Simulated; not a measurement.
An input:

```yaml
crystal:
  lattice:
    - [2.4176870334, 0.0, 0.0]
    - [-1.2088435167, 2.0937783893, 0.0]
    - [0.0, 0.0, 7.9226406846]
  atoms:
    - { symbol: Fe, position: [0.0, 0.0, 0.0], spin: 1.44 }
    - { symbol: Fe, position: [0.0, 0.0, 0.5], spin: -1.095 }
    - { symbol: Fe, position: [0.3333333333, 0.6666666667, 0.25], spin: -0.94 }
    - { symbol: Fe, position: [0.6666666667, 0.3333333333, 0.75], spin: -0.94 }
hamiltonian:
  xc: blyp
  pseudopotentials:
    kind: paw
    paw:
      Fe: "pseudopotentials/Fe.paw"
basis:
  ecutwfc: 420
  fft_grid_basis: typed
kpoints:
  mp_grid: { grid: [16, 16, 5], shift: [0, 0, 0] }
magnetization:
  spin_polarized: true
scf:
  occupations: { method: fermi_dirac, width: 0.05 }
  lower_state_search: "off"
output:
  stress: true
```

Terminal output

```
Engine: dft, aarch64-unknown-linux-gnu
Pseudopotentials: kind: paw
Pseudopotential: Fe, paw, valence charge 16, recommended cutoff 420 eV (normal) 
Functional definition: BLYP
  parameter beta = 0.0042
  parameter a = 0.04918
  parameter b = 0.132
  parameter c = 0.2533
  parameter d = 0.349
  exchange = b88_x(beta = beta)
  correlation = lyp_c(a = a, b = b, c = c, d = d)
Crystal: 4 atoms, lattice volume = 40.105 Å³
Basis set: ecut = 420 eV, 741 PW (Γ), exchange–correlation on 36×36×108 points (8 copies of the dense FFT grid, shifted against one another)
Bands: 42, of which v1, the nominal top of the filled ones, is band 32 counted from 1 (31 counted from 0)
Symmetry: 12 space group operations
Space group: P-3m1 (ITA 164), of the structure as read, at distance tolerance 3.4e-5 Å
Magnetic group: BNS 164.85 (UNI 1315), of the structure as read, at distance tolerance 3.4e-5 Å
k-points: 132 of 1280
Non-local potential: Fe, projectors of the file, l = 0: 3, l = 1: 2, l = 2: 3, l = 3: 1
PAW form: soft (Blöchl's): semilocal exchange-correlation on the pseudo side does not see the compensation charge
PAW frozen core: Fe, regenerated for the run's functional, and the local potential with it (the file was generated under x = pbe(κ = 0.804, μ = 0.2195149727645171), c = pbe(β = 0.06672455060314922))
PAW one-centre angular grid: Fe, 590 points (default); XC on 64 Gauss nodes
Initial density: superposition of atomic densities (chi_scale 0.1, normalization cell)
Starting moments: Σ|m| = 4.415 μB on 4 of 4 sites
Initial wavefunctions: pseudopotential atomic-orbital guess
Functional: x = b88, c = lyp
SCF iter   1: F=—  HF=-17952.371514 eV  |F-HF|=—  |Δ(HF+E_count)|=         —  Δρ=5.72e-2 (↑5.13e-2 ↓5.72e-2)  dr2=2.13e0  dr2_m=2.68e-1  M=-1.133 μB ∫|m|=3.301 μB  β_m=0.30  ethr=3.10e-3  ⟨swp⟩=5.2  Hψ=35217  notcnv=0  defer=13
SCF iter   2: F=—  HF=-17951.998004 eV  |F-HF|=—  |Δ(HF+E_count)|=   3.74e-1  Δρ=3.81e-2 (↑1.92e-2 ↓3.81e-2)  dr2=7.75e-1  dr2_m=1.39e-1  M=-1.145 μB ∫|m|=3.283 μB  β_m=0.30  ethr=3.10e-3  ⟨swp⟩=2.2  Hψ=15202  notcnv=0  defer=296
SCF iter   3: F=—  HF=-17953.613206 eV  |F-HF|=—  |Δ(HF+E_count)|=    1.62e0  Δρ=1.68e-1 (↑1.68e-1 ↓1.45e-1)  dr2=9.99e1  dr2_m=1.40e-1  M=-1.427 μB ∫|m|=3.546 μB  β_m=0.30  ethr=1.21e-3  ⟨swp⟩=3.2  Hψ=19227  notcnv=0  defer=293
...
SCF iter  23: F=—  HF=-17951.891274 eV  |F-HF|=—  |Δ(HF+E_count)|=   7.96e-7  Δρ=2.21e-4 (↑1.96e-4 ↓2.21e-4)  dr2=7.49e-5  dr2_m=1.20e-6  M=-1.170 μB ∫|m|=2.784 μB  β_m=0.43  ethr=2.18e-8  ⟨swp⟩=2.0  Hψ=16308  notcnv=0  defer=254
SCF iter  24: F=—  HF=-17951.891273 eV  |F-HF|=—  |Δ(HF+E_count)|=   5.43e-7  Δρ=1.47e-4 (↑1.04e-4 ↓1.47e-4)  dr2=5.09e-5  dr2_m=7.24e-7  M=-1.167 μB ∫|m|=2.781 μB  β_m=0.37  ethr=2.18e-8  ⟨swp⟩=1.5  Hψ=12238  notcnv=0  defer=254
SCF iter  25: F=—  HF=-17951.891274 eV  |F-HF|=—  |Δ(HF+E_count)|=   1.48e-7  Δρ=1.18e-4 (↑8.92e-5 ↓1.18e-4)  dr2=5.05e-5  dr2_m=4.20e-7  M=-1.165 μB ∫|m|=2.778 μB  β_m=0.30  ethr=2.18e-8  ⟨swp⟩=1.6  Hψ=12395  notcnv=0  defer=254
SCF iter  26: F=—  HF=-17951.891273 eV  |F-HF|=—  |Δ(HF+E_count)|=   3.95e-7  Δρ=6.31e-5 (↑5.09e-5 ↓6.31e-5)  dr2=9.01e-6  dr2_m=2.68e-7  M=-1.164 μB ∫|m|=2.777 μB  β_m=0.39  ethr=2.18e-8  ⟨swp⟩=1.0  Hψ=10834  notcnv=0  defer=254
SCF iter  27: F=—  HF=-17951.891274 eV  |F-HF|=—  |Δ(HF+E_count)|=   6.40e-7  Δρ=9.53e-5 (↑4.05e-5 ↓9.53e-5)  dr2=1.53e-5  dr2_m=3.21e-7  M=-1.163 μB ∫|m|=2.778 μB  β_m=0.39  ethr=1.41e-8  ⟨swp⟩=1.0  Hψ=10834  notcnv=0  defer=254
SCF iter  28: F=—  HF=-17951.891277 eV  |F-HF|=—  |Δ(HF+E_count)|=   2.76e-6  Δρ=2.34e-4 (↑2.34e-4 ↓1.78e-4)  dr2=8.39e-5  dr2_m=7.07e-7  M=-1.162 μB ∫|m|=2.778 μB  β_m=0.24  ethr=1.41e-8  ⟨swp⟩=1.7  Hψ=11680  notcnv=0  defer=254  recentre
SCF iter  29: F=—  HF=-17951.891274 eV  |F-HF|=—  |Δ(HF+E_count)|=   2.62e-6  Δρ=7.56e-5 (↑2.97e-5 ↓7.56e-5)  dr2=5.81e-6  dr2_m=3.12e-7  M=-1.162 μB ∫|m|=2.777 μB  β_m=0.19  ethr=1.41e-8  ⟨swp⟩=1.9  Hψ=12133  notcnv=0  defer=254
SCF iter  30: F=—  HF=-17951.891274 eV  |F-HF|=—  |Δ(HF+E_count)|=   1.14e-7  Δρ=5.61e-5 (↑1.31e-5 ↓5.61e-5)  dr2=3.34e-6  dr2_m=3.03e-7  M=-1.161 μB ∫|m|=2.779 μB  β_m=0.23  ethr=9.08e-9  ⟨swp⟩=1.0  Hψ=10837  notcnv=0  defer=254
SCF iter  31: F=—  HF=-17951.891274 eV  |F-HF|=—  |Δ(HF+E_count)|=   9.27e-8  Δρ=2.84e-5 (↑2.30e-5 ↓2.84e-5)  dr2=1.07e-6  dr2_m=1.61e-7  M=-1.159 μB ∫|m|=2.778 μB  β_m=0.26  ethr=5.22e-9  ⟨swp⟩=1.0  Hψ=10843  notcnv=0  defer=254
SCF iter  32: F=—  HF=-17951.891274 eV  |F-HF|=—  |Δ(HF+E_count)|=   3.33e-9  Δρ=2.26e-5 (↑1.29e-5 ↓2.26e-5)  dr2=4.22e-7  dr2_m=8.03e-8  M=-1.159 μB ∫|m|=2.778 μB  β_m=0.33  ethr=1.67e-9  ⟨swp⟩=1.2  Hψ=10894  notcnv=0  defer=254
SCF iter  33: F=—  HF=-17951.891274 eV  |F-HF|=—  |Δ(HF+E_count)|=   1.31e-7  Δρ=2.01e-5 (↑2.01e-5 ↓2.00e-5)  dr2=1.54e-6  dr2_m=1.68e-8  M=-1.159 μB ∫|m|=2.778 μB  β_m=0.27  ethr=6.59e-10  ⟨swp⟩=1.8  Hψ=12826  notcnv=0  defer=254  recentre
SCF iter  34: F=-17951.891274 eV  HF=-17951.891274 eV  |F-HF|=4.59e-9  |Δ(HF+E_count)|=   1.82e-9  Δρ=6.12e-6 (↑4.49e-6 ↓6.12e-6)  dr2=1.28e-8  dr2_m=8.44e-9  M=-1.159 μB ∫|m|=2.778 μB  ethr=1.56e-10  ⟨swp⟩=2.9  Hψ=34297  notcnv=0
SCF 1 converged in 34 iterations: F = -17951.891274 eV  dr2 = 1.28e-8
SCF converged after 34 iterations
Magnetization: -1.1589 μB (31.4206 up, 32.5794 down)
Absolute magnetization: 2.7784 μB (∫|ρ↑−ρ↓|, with the PAW one-centre terms)
Spin contamination: 0.4961 ħ² per cell (⟨S²⟩ above its minimum at these occupations)
Per-site moments (μB) at R_I (Å): [(0.7669842205680983, 0.9972959012716328), (-0.7174503759061769, 0.9972959012716328), (-0.6088569492253296, 0.9972959012716328), (-0.6088569492253301, 0.9972959012716328)]
Free energy (F): -17951.891274 eV
Harris-Foulkes:  -17951.891274 eV  (|F-HF|=4.59e-9)
Internal energy: -17951.842095 eV  (E = F + TS)
E sigma→0 (E₀):  -17951.866684 eV
Entropy (-TS):   -0.049179 eV (-12.295 meV/atom)
Fermi energy:    21.994309 eV
--- Per-component energies (eV) ---
  E_band       = -644.366914
  E_kinetic    = 1426.517737
  E_local      = -7636.933578  (includes V_loc(G=0)·N_el)
  E_nonlocal   = 851.451346
  E_hartree    = 3250.888972
  E_xc         = -471.245014
  E_vxc        = -606.054865  (∫ρ·V_xc dr)
  E_paw        = -5497.525880  (= ΣΔE_a)
  E_vpaw       = -1181.130691  (= ΣTr[D̂ρ^β])
  E_aug_tail   = 0.004294  (compensation charges beyond the density's cutoff)
  E_ewald      = -9875.039769
  E_core_change = 0.039797  (= ΣΔE_core)
  E_smearing   = -0.049179  (= −TS)
  E_closure    = -0.000000  (closes the sum)
  Σ components = -17951.891274   (vs F -17951.891274, Δ=0.00e0)
--- Stress (GPa, compression-positive) ---
       22.983251       0.000000       0.000000
        0.000000      22.983251      -0.000000
        0.000000      -0.000000      17.510428
  P = ⅓ Tr σ = 21.1590 GPa (211.590 kbar)
```

The BLYP equation of state behind this (4 atoms in its input) took 34 s on 2 threads of Arm Neoverse V1. The host was shared with other jobs. The program was a development build.
